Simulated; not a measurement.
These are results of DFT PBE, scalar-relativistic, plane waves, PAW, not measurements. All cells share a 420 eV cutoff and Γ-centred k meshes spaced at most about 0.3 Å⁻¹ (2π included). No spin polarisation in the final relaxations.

All energies are static (0 K, no zero-point motion). All come from trial cells, and lower structures may exist.

Task: Which of these relaxed structures of TlF is the lowest in energy?
1.

```xyz
4
Lattice="4.3977 0.0000 0.0000 0.0000 4.3977 0.0000 0.0000 0.0000 5.6849" Properties=species:S:1:pos:R:3 pbc="T T T"
Tl    0.0000    2.1989    1.3540
Tl    2.1989    0.0000    4.3310
F     0.0000    0.0000    0.0000
F     2.1989    2.1989    0.0000
```

2.

```xyz
4
Lattice="3.9613 0.0000 0.0000 0.0000 3.9613 0.0000 0.0000 0.0000 7.2208" Properties=species:S:1:pos:R:3 pbc="T T T"
Tl    0.0000    1.9807    0.0000
Tl    1.9807    0.0000    3.6104
F     1.9807    1.9807    1.8052
F     1.9807    1.9807    5.4156
```

Result: 1. It has the litharge type, space group P4/nmm (No. 129); the next, 2, with space group P4_2/mmc (No. 131), lies 123 meV/atom higher. Counting F atoms around Tl (those within 1.25 times the shortest such distance or 1.15 times the sum of covalent radii; the shortest distance is added where it is long for a bond), the lowest has Tl 4 from 2.6 Å and the next has Tl 4 from 2.7 Å.

No dispersion correction is applied, so the spacing and binding between layers, chains or molecules are poorly described (P4/nmm), and this can change margins and order among such cells. These runs have no spin–orbit coupling, which can matter for Tl. Cells relaxed within their symmetry can be saddle points. The part of the Crystallography Open Database at hand lists TlF in space groups No. 28, 57, 69, 129, 139; sharing a group (P4/nmm) doesn't make a cell the listed structure. Some types were kept out of the candidates beforehand, so the set may lack a known form.

Time and hardware: of two of the runs behind this (PBE cell relaxation; inputs of 4 atoms), the shorter took 72 s of wall time and the longer 78 s, on one thread of Arm Neoverse N1. Launch command: `dft run input.yaml --threads 1 --pin off --max-ram 2048MiB --backend cpu --events-out ev --progress --plain --runs-dir out`. The hosts were shared, so the times are rough. The program was a development build.
